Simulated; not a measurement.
**Relaxing MnPd₂**

The calculation used an electronic-structure code, DFT PBE, scalar-relativistic, plane waves, PAW. Cutoff 420 eV, Γ-centred k mesh, Gaussian smearing, collinear spin, first started from parallel moments.

A relaxed cell is given with its space group left out.

```
CELL_PARAMETERS angstrom
4.46629 0.00000 0.00000
-2.23314 3.86792 0.00000
0.00000 0.00000 2.76049
ATOMIC_POSITIONS crystal
Mn 0.00000 0.00000 0.00000
Pd 0.33333 0.66667 0.50000
Pd 0.66667 0.33333 0.50000
```

Formation energies are uncorrected and refer to the elements' standard structures at the same level.

Problem. What space group does it have?

Solution. P6/mmm (No. 191). Conventional cell: a = 4.466 Å, c = 2.760 Å. Mn is coordinated by 2 Mn at 2.76 Å and 12 Pd at 2.92 Å; Pd is coordinated by 3 Pd at 2.58 Å, 2 Pd at 2.76 Å and 6 Mn at 2.92 Å.

Problem. What is its formation energy per atom?

Solution. 0.03 eV/atom.

Problem. Is it a metal?

Solution. Yes, bands cross the Fermi level on the 12×12×16 mesh.

Problem. What net moment does it keep?

Solution. 1.54 μB per atom, with site moments up to 4.09 μB.

The final run used a 12×12×16 mesh on its 3-atom cell and 0.10 eV smearing. The k mesh leaves about 4 meV/atom of noise in metals. The cell came from a trial start, so MnPd₂ may not exist in this structure.

Cost: 4 runs of about 4.8 core-minutes in all, on Arm Neoverse V1 (shared hosts).